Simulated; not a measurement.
Fluorite BeBr2, relaxed with r2SCAN. Space group Fm-3m (No. 225), cubic; conventional cell a = 6.477 Å, 22.64 Å³ an atom. Be is surrounded by 8 Br at 2.80 Å; Br is surrounded by 4 Be at 2.80 Å.

The axes x, y and z are those of this cell:
```yaml
crystal:
  lattice:
    - [0.00000, 3.23828, 3.23828]
    - [3.23828, 0.00000, 3.23828]
    - [3.23828, 3.23828, 0.00000]
  atoms:
    - { symbol: Be, position: [0.00000, 0.00000, 0.00000] }
    - { symbol: Br, position: [0.25000, 0.25000, 0.25000] }
    - { symbol: Br, position: [0.75000, 0.75000, 0.75000] }
```

Unstrained: r2SCAN gives an indirect gap of 0.814 eV, from X to Γ; the least direct gap is 1.354 eV at X. The HSE06 gap is indirect, 1.079 eV (X to Γ), below the direct gap of 1.790 eV at X. Meshes: r2SCAN 8×8×8, HSE06 6×6×6. Strains are changes of length per length. After each strain the atoms were relaxed again with r2SCAN within the symmetry that the strain leaves, so tilts or polar shifts that break it weren't tested; points keep the names that they have in the unstrained zone. The calculation is spin-unpolarised, and the structure need not be a phase that has been made.

**Question.** Apply uniaxial -0.95 % along x, other directions held. How far does the gap move, against the unstrained cell?

**Answer.** r2SCAN: the gap goes from 0.814 to 0.771 eV (-0.043 eV). HSE06: the gap goes from 1.079 to 1.037 eV (-0.042 eV). The r2SCAN energy rises by 1.2 meV an atom.

**Question.** Estimate what isotropic -2.72 % on every length does to the gap.

**Answer.** r2SCAN: the gap goes from 0.814 to 1.027 eV (+0.213 eV). HSE06: the gap goes from 1.079 to 1.294 eV (+0.215 eV). The r2SCAN energy rises by 26.3 meV an atom.

The runs are scalar-relativistic, without spin-orbit coupling.

The meshes of the hybrids are coarse, so their gaps aren't converged to the digits shown.

Wall-clock times with 3 atoms in the input: r2SCAN single point (3 runs), 1.6 to 5.3 s each; HSE06 single point (3 runs), 25 s to 1.7 min each. They ran on 2 to 4 threads of Arm Neoverse N1 (where recorded). Launch command of the longest: `dft run input.yaml --threads 2 --pin off --max-ram 2211MiB --backend cpu --events-out ev --progress --plain --runs-dir out`. Each time covers all that its run computed. Some hosts were shared, so the times are rough. The program was a development build.
